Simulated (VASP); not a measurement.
# VN in VASP: relaxation of the atoms with PBE

Aim: the relaxation of the atoms of VN with PBE.

Program: VASP 6.6.1. These are calculated values, not measurements. Logs are shortened: lines on timing, memory, paths and dates and some standing lists are left out, and cuts for length are marked.

### 1 Starting point

The cell holds a slab with vacuum, 8 atoms: a = 2.912 Å, b = 2.912 Å, c = 26.033 Å, α = 90.00°, β = 90.00°, γ = 90.00°.

The cell was built by a generator and needn't be a form met in nature.

### 2 Relaxation of the atoms, PBE

INCAR reads:

```
SYSTEM = VN
PREC = Accurate ; ENCUT = 520
EDIFF = 1E-6 ; ISMEAR = 1
SIGMA = 0.1 ; LREAL = .FALSE.
LASPH = .TRUE. ; NELM = 120
ALGO = Fast ; ISIF = 2
LWAVE = .FALSE. ; LCHARG = .FALSE.
LDIPOL = .TRUE. ; IDIPOL = 3
DIPOL = 0.5 0.5 0.500 ; GGA = PE
IBRION = 2 ; NSW = 90
EDIFFG = -0.02 ; KPAR = 2
```

KPOINTS reads:

```
regular mesh
0
G
  11 11 1
  0 0 0
```

POSCAR reads:

```
VN
1.0
    2.9124880100      0.0000000000      0.0000000000
    0.0000000000      2.9124880100      0.0000000000
    0.0000000000      0.0000000000     26.0333183600
V N
4 4
Selective dynamics
Direct
    0.0000000000      0.0000000000      0.3813382200  F F F
    0.5000000000      0.5000000000      0.4604460700  T T T
    0.0000000000      0.0000000000      0.5395539300  T T T
    0.5000000000      0.5000000000      0.6186617800  T T T
    0.5000000000      0.5000000000      0.3813382200  F F F
    0.0000000000      0.0000000000      0.4604460700  T T T
    0.5000000000      0.5000000000      0.5395539300  T T T
    0.0000000000      0.0000000000      0.6186617800  T T T
```

Potentials or basis: VASP PAW PBE potentials, release 64 (V_sv, N).

On the command line:

```
$ cat potpaw_PBE.64/V_sv/POTCAR potpaw_PBE.64/N/POTCAR > POTCAR
$ mpirun -np 2 vasp_std > vasp.out
```

OUTCAR:

```text
SYSTEM = VN
   PREC = Accurate
   ENCUT = 520
   EDIFF = 1E-6
   ISMEAR = 1
   LREAL = .FALSE.
   LASPH = .TRUE.
   NELM = 120
   ISIF = 2
   GGA = PE
   IBRION = 2
   NSW = 90
   EDIFFG = -0.02

 ion  position               nearest neighbor table
   1  0.000  0.000  0.381-   6 2.06   5 2.06   5 2.06   5 2.06   5 2.06   2 2.91   2 2.91   2 2.91
                             2 2.91
   2  0.500  0.500  0.460-   5 2.06   6 2.06   6 2.06   6 2.06   6 2.06   7 2.06   1 2.91   1 2.91
                             1 2.91   1 2.91   3 2.91   3 2.91   3 2.91   3 2.91
   3  0.000  0.000  0.540-   8 2.06   7 2.06   7 2.06   7 2.06   7 2.06   6 2.06   4 2.91   4 2.91
                             4 2.91   4 2.91   2 2.91   2 2.91   2 2.91   2 2.91
   4  0.500  0.500  0.619-   7 2.06   8 2.06   8 2.06   8 2.06   8 2.06   3 2.91   3 2.91   3 2.91
                             3 2.91
   5  0.500  0.500  0.381-   2 2.06   1 2.06   1 2.06   1 2.06   1 2.06
   6  0.000  0.000  0.460-   1 2.06   2 2.06   2 2.06   2 2.06   2 2.06   3 2.06
   7  0.500  0.500  0.540-   4 2.06   3 2.06   3 2.06   3 2.06   3 2.06   2 2.06
   8  0.000  0.000  0.619-   3 2.06   4 2.06   4 2.06   4 2.06   4 2.06

  LATTYP: Found a simple tetragonal cell.
 ALAT       =     2.9124880100
 C/A-ratio  =     8.9385152044

  Lattice vectors:

 A1 = (   2.9124880100,   0.0000000000,   0.0000000000)
 A2 = (   0.0000000000,   2.9124880100,   0.0000000000)
 A3 = (   0.0000000000,   0.0000000000,  26.0333183600)

Analysis of symmetry for initial positions (statically):
=====================================================================
 Subroutine PRICEL returns:
 Original cell was already a primitive cell.

 Routine SETGRP: Setting up the symmetry group for a
 simple tetragonal supercell.

 Subroutine GETGRP returns: Found 16 space group operations
 (whereof  8 operations were pure point group operations)
 out of a pool of 16 trial point group operations.

The static configuration has the point symmetry C_4v.
 The point group associated with its full space group is D_4h.

Analysis of symmetry for dynamics (positions and initial velocities):
=====================================================================
 Subroutine PRICEL returns:
 Original cell was already a primitive cell.

 Routine SETGRP: Setting up the symmetry group for a
 simple tetragonal supercell.

 Subroutine GETGRP returns: Found 16 space group operations
 (whereof  8 operations were pure point group operations)
 out of a pool of 16 trial point group operations.

The dynamic configuration has the point symmetry C_4v.
 The point group associated with its full space group is D_4h.
[... 158 lines left out ...]
 maximum number of plane-waves:      6033
 NGX is ok and might be reduce to    24
   NGX = 11   NGY = 11   NGZ = 97

--------------------------------------- Ionic step        1  -------------------------------------------

 number of electron      72.0000013 magnetization

 Free energy of the ion-electron system (eV)
  ---------------------------------------------------
  ext. energy  EPLUGINS =         0.00000000
  ---------------------------------------------------
  free energy    TOTEN  =       -75.85785208 eV

  energy without entropy =      -75.86185009  energy(sigma->0) =      -75.85918475

------------------------ aborting loop because EDIFF is reached ----------------------------------------

  FORCE on cell =-STRESS in cart. coord.  units (eV):
  Direction    XX          YY          ZZ          XY          YZ          ZX
  --------------------------------------------------------------------------------------
  -------------------------------------------------------------------------------------
  Total       -6.1159874     -6.1159874     -3.3793810      0.0000000      0.0000000      0.0000000
  in kB      -44.3730563    -44.3730563    -24.5182752      0.0000000      0.0000000      0.0000000
  external PRESSURE =     -37.7547959 kB  Pullay stress =       0.0000000 kB
[... 107 lines left out ...]
  FREE ENERGIE OF THE ION-ELECTRON SYSTEM (eV)
  ---------------------------------------------------
  free  energy   TOTEN  =       -76.1903901743 eV

  energy  without entropy=      -76.1901877268  energy(sigma->0) =      -76.19032269

 vacuum level on the upper side and lower side of the slab       (xc-potential included)        -0.024        -0.334

 dipolmoment           0.000000      0.000000     -0.000303 electrons x Angstroem

[... ionic steps 4 to 12 ...]

--------------------------------------- Ionic step       13  -------------------------------------------

 number of electron      72.0000014 magnetization

------------------------ aborting loop because EDIFF is reached ----------------------------------------
[... 79 lines left out ...]
--------------------------------------- Ionic step       15  -------------------------------------------

 number of electron      72.0000013 magnetization

 dipolmoment           0.000000      0.000000      0.019300 electrons x Angstroem

 Free energy of the ion-electron system (eV)
  ---------------------------------------------------
  ext. energy  EPLUGINS =         0.00000000
  ---------------------------------------------------
  free energy    TOTEN  =       -76.23372918 eV

  energy without entropy =      -76.23163259  energy(sigma->0) =      -76.23303031

 E-fermi :   1.2859     XC(G=0):  -5.0329

 val. band max:        1.2752803115   @ k =   0.2727   0.1818   0.0000
 cond. band min:       1.2887445739   @ k =   0.1818   0.0000   0.0000
 fundamental gap:      0.0134642624
 Fermi energy:         1.2858965792

 k-point     1 :       0.0000    0.0000    0.0000
  band No.  band energies     occupation
      1     -64.0121      2.00000
      2     -63.9775      2.00000
      3     -63.9346      2.00000
      4     -63.8806      2.00000
      5     -37.9840      2.00000
      6     -37.8861      2.00000
[... 955 lines left out ...]
     42       2.6012     -0.00000
     43       2.6252     -0.00000

------------------------ aborting loop because EDIFF is reached ----------------------------------------

 vacuum level on the upper side and lower side of the slab       (xc-potential included)         0.079        -0.322

  FORCE on cell =-STRESS in cart. coord.  units (eV):
  Direction    XX          YY          ZZ          XY          YZ          ZX
  --------------------------------------------------------------------------------------
  -------------------------------------------------------------------------------------
  Total       -6.1866201     -6.1866201     -0.1154159      0.0000000      0.0000000      0.0000000
  in kB      -44.8855143    -44.8855143     -0.8373720      0.0000000      0.0000000      0.0000000
  external PRESSURE =     -30.2028002 kB  Pullay stress =       0.0000000 kB
[... 23 lines left out ...]
  FREE ENERGIE OF THE ION-ELECTRON SYSTEM (eV)
  ---------------------------------------------------
  free  energy   TOTEN  =       -76.2337291757 eV

  energy  without entropy=      -76.2316325923  energy(sigma->0) =      -76.23303031

 reached required accuracy - stopping structural energy minimisation

 vacuum level on the upper side and lower side of the slab         5.002         4.591
```

OSZICAR:

```text
N       E                     dE             d eps       ncg     rms          rms(c)
DAV:   1     0.964558189444E+03    0.96456E+03   -0.43811E+04  2254   0.157E+03
[... 221 lines left out ...]
RMM:   4    -0.762337427581E+02    0.46331E-03   -0.72852E-04  1989   0.170E-01    0.906E-02
RMM:   5    -0.762337590710E+02   -0.16313E-04   -0.14456E-04  2006   0.729E-02    0.890E-02
RMM:   6    -0.762337659255E+02   -0.68546E-05   -0.22421E-04  2151   0.711E-02    0.744E-02
RMM:   7    -0.762337395711E+02    0.26354E-04   -0.14203E-04  2050   0.581E-02    0.429E-02
RMM:   8    -0.762337309768E+02    0.85943E-05   -0.30923E-05  1840   0.245E-02    0.196E-02
RMM:   9    -0.762337289208E+02    0.20560E-05   -0.63942E-06  1501   0.122E-02    0.516E-03
RMM:  10    -0.762337291757E+02   -0.25491E-06   -0.22553E-06  1152   0.625E-03
  15 F= -.76233729E+02 E0= -.76233030E+02  d E =-.168839E-03
```

CONTCAR:

```text
VN
   1.00000000000000
     2.9124880100000001    0.0000000000000000    0.0000000000000000
     0.0000000000000000    2.9124880100000001    0.0000000000000000
     0.0000000000000000    0.0000000000000000   26.0333183599999991
  V               N
     4     4
Selective dynamics
Direct
     0.0000000000000000    0.0000000000000000    0.3813382200000035   F   F   F
     0.5000000000000000    0.5000000000000000    0.4573005168936988   T   T   T
     0.0000000000000000    0.0000000000000000    0.5403572630669764   T   T   T
     0.5000000000000000    0.5000000000000000    0.6120212585963000   T   T   T
     0.5000000000000000    0.5000000000000000    0.3813382200000035   F   F   F
     1.0000000000000000    0.0000000000000000    0.4572852385242553   T   T   T
     0.5000000000000000    0.5000000000000000    0.5385698060430125   T   T   T
     1.0000000000000000    0.0000000000000000    0.6217421103974901   T   T   T

  0.00000000E+00  0.00000000E+00  0.00000000E+00
  0.00000000E+00  0.00000000E+00  0.00000000E+00
  0.00000000E+00  0.00000000E+00  0.00000000E+00
  0.00000000E+00  0.00000000E+00  0.00000000E+00
  0.00000000E+00  0.00000000E+00  0.00000000E+00
  0.00000000E+00  0.00000000E+00  0.00000000E+00
  0.00000000E+00  0.00000000E+00  0.00000000E+00
  0.00000000E+00  0.00000000E+00  0.00000000E+00
```

Wall time 17 min (2 MPI ranks of Intel Xeon 6975P-C (Granite Rapids), shared host); peak memory 0.44 GiB.

What came out:

| Item | Value |
| --- | --- |
| Free energy | -76.2337 eV |
| Energy gained by relaxing | 47.0 meV/atom |
| Ionic steps | 15 |
| Band gap on the k mesh | none (metal or under the smearing width) |

The path:
```csv
step,energy change (eV),largest force (eV/Å),pressure (GPa)
1,0.0000,2.4937,-3.78
2,-0.3308,2.0952,-3.26
3,-0.3325,2.0633,-3.19
4,-0.3645,1.9948,-3.34
5,-0.3720,1.9223,-3.43
6,-0.3720,1.9182,-3.43
7,-0.3736,1.9137,-3.36
8,-0.3739,1.9077,-3.30
9,-0.3743,1.9077,-3.29
10,-0.3743,1.9074,-3.29
11,-0.3746,1.9005,-3.25
12,-0.3753,1.8809,-3.17
13,-0.3756,1.8410,-2.96
14,-0.3757,1.8551,-3.02
15,-0.3759,1.8308,-3.02
```

Final structure:
```xyz
8
Lattice="2.9125 0.0000 0.0000 0.0000 2.9125 0.0000 0.0000 0.0000 26.0333" Properties=species:S:1:pos:R:3 pbc="T T T"
V     0.0000    0.0000    9.9275
V     1.4562    1.4562   11.9050
V     0.0000    0.0000   14.0673
V     1.4562    1.4562   15.9329
N     1.4562    1.4562    9.9275
N     2.9125    0.0000   11.9047
N     1.4562    1.4562   14.0208
N     2.9125    0.0000   16.1860
```

Caveat: the run has no spin polarisation.
